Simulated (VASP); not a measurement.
Set up this calculation in VASP 6.6.1, as the native input.

```
Task                   : single point
Functional             : PBE
Potentials or basis    : VASP PAW PBE potentials, release 64 (Re)
Cutoff                 : 520 eV
k mesh                 : 16 × 16 × 3
Occupations            : methfessel-paxton, width 0.1 eV
Spin                   : non-collinear spin, zero start, spin-orbit coupling
Dipole correction      : no
Further INCAR settings : ALGO = Normal; EDIFF = 1e-06; NBANDS = 106
```

The structure of Re (an interface model) lies in POSCAR:

```
Re                                      
1.0
    2.7757631600      0.0000000000      0.0000000000
   -1.3878815800      2.4038813900      0.0000000000
    0.0000000000      0.0000000000     26.8867914495
  Re            
    12
Direct
     0.0000000000000000    0.0000000000000000    0.9998901321188391
     0.3333330000000032    0.6666669999999968    0.0837719762630463
     0.0000000000000000    0.0000000000000000    0.1662280237369537
     0.3333330000000032    0.6666669999999968    0.2501098678811607
     0.6666669999999968    0.3333330000000032    0.3332234621188414
     0.0000000000000000    0.0000000000000000    0.4171053162630421
     0.6666669999999968    0.3333330000000032    0.4995613537369558
     0.0000000000000000    0.0000000000000000    0.5834431978811631
     0.3333330000000032    0.6666669999999968    0.6665568021188369
     0.6666669999999968    0.3333330000000032    0.7504386462630441
     0.3333330000000032    0.6666669999999968    0.8328946837369580
     0.6666669999999968    0.3333330000000032    0.9167765378811589
```

The cell was built by a generator and needn't be a form met in nature.

One way to write it, as run:

INCAR

```
SYSTEM = Re
PREC = Accurate
ENCUT = 520
EDIFF = 1E-6
ISMEAR = 1
SIGMA = 0.1
LREAL = .False.
LASPH = .True.
NELM = 80
ALGO = Normal
ISIF = 2
LWAVE = .False.
LCHARG = .True.
MAGMOM = 0 0 0 0 0 0 0 0 0 0 0 0 0 0 0 0 0 0 0 0 0 0 0 0 0 0 0 0 0 0 0 0 0 0 0 0
LORBIT = 11
LSORBIT = .True.
GGA_COMPAT = .False.
LMAXMIX = 4
GGA = PE
LVHAR = .True.
NBANDS = 106
KPAR = 8
```

KPOINTS

```
regular mesh
0
Gamma
  16 16 3
  0 0 0
```

Potentials or basis: VASP PAW PBE potentials, release 64 (Re).

Run with:

```bash
$ cat potpaw_PBE.64/Re/POTCAR > POTCAR
$ mpirun -np 8 vasp_ncl > vasp.out
```

It gave:

```yaml
Pressure: 0.5 GPa
Largest_force: 0.022 eV/Å
Net_moment: 0.00 μB per cell
Valence_electrons_inside_the_program's_atomic_spheres: Re 6.08
```

Run time: 23 min on 8 MPI ranks on Intel(R) Xeon(R) 6975P-C (Granite Rapids), with other jobs on the host, peak memory 2.2 GiB a rank.
